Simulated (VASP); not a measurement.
Runs of VASP 6.6.1 on PtRh. Symmetry: Fm-3m, No. 225, cubic system. Conventional cell: a = 5.167 Å, b = 5.167 Å, c = 5.167 Å, α = 90.00°, β = 90.00°, γ = 90.00°. Rh (site symmetry m-3m) is surrounded by 6 Pt at 2.58 Å. Pt (site symmetry m-3m) has 6 Rh at 2.58 Å as nearest neighbours. The cell was built by a generator and needn't be a form met in nature.

```csv
task,level,potentials or basis,spin,cell,k mesh,cutoff (eV),gap on the mesh (eV),pressure (GPa),relaxed volume (Å³/atom)
relaxation of cell and atoms,rev-vdW-DF2,"VASP PAW PBE potentials, release 64 (Rh_pv, Pt)",off,relaxed,9 × 9 × 9,600,none,-0.1,16.94
relaxation of cell and atoms,optB88-vdW,"VASP PAW PBE potentials, release 64 (Rh_pv, Pt)",off,relaxed,9 × 9 × 9,600,none,0.0,17.27
relaxation of cell and atoms,PBEsol,"VASP PAW PBE potentials, release 64 (Rh_pv, Pt)",off,relaxed,9 × 9 × 9,600,none,-0.1,16.53
relaxation of cell and atoms,PW91,"VASP PAW PBE potentials, release 64 (Rh_pv, Pt)",off,relaxed,9 × 9 × 9,600,none,0.1,(b)
relaxation of cell and atoms,LDA,"VASP PAW LDA potentials, release 64 (Rh_pv, Pt)","SOC, no magnetisation",relaxed,7 × 7 × 7,600,-,0.0,16.25
relaxation of cell and atoms,LDA,"VASP PAW LDA potentials, release 64 (Rh_pv, Pt)",off,relaxed,7 × 7 × 7,600,none,0.0,16.22
relaxation of cell and atoms,PBE,"VASP PAW PBE potentials, release 64 (Rh_pv, Pt)",off,relaxed,9 × 9 × 9,600,none,0.0,-
relaxation of cell and atoms,AM05,"VASP PAW PBE potentials, release 64 (Rh_pv, Pt)",off,relaxed,9 × 9 × 9,600,none,-0.1,16.45
relaxation of cell and atoms,RPBE,"VASP PAW PBE potentials, release 64 (Rh_pv, Pt)",off,relaxed,9 × 9 × 9,600,none,0.0,(a)
relaxation of cell and atoms,revPBE,"VASP PAW PBE potentials, release 64 (Rh_pv, Pt)",off,relaxed,9 × 9 × 9,600,none,0.0,17.50
```

Alike in all rows: smearing fermi-dirac 0.05 eV.

Q: Fill in the values left out.

A: (a) 17.60; (b) 17.34.

Caveats: the PAW data sets were made with another functional, which shifts forces and pressure a little (some runs); the relaxation stopped at its first step, so nothing moved (some runs).

A k mesh can miss the band edges, and rows without SOC leave out spin-orbit coupling on Pt, Rh.

A gap of «none» marks a metal or a gap under the smearing width.

Run times: 10 timed runs behind this (inputs of 2 atoms) took 18 s to 4 min of wall time each (median 64 s), on one MPI rank of Intel Xeon 6975P-C (Granite Rapids) or Intel Xeon Platinum 8559C (Emerald Rapids). For example: PBE cell relaxation, 18 s; LDA cell relaxation, 51 s; AM05 cell relaxation, 64 s; RPBE cell relaxation, 64 s; optB88-vdW cell relaxation, 2.3 min; LDA cell relaxation with spin-orbit coupling, 4 min. Launch command of the longest: `mpirun -np 1 vasp_ncl > vasp.out`. The times give a sense of scale, and aren't a controlled comparison. The hosts were shared with other jobs.
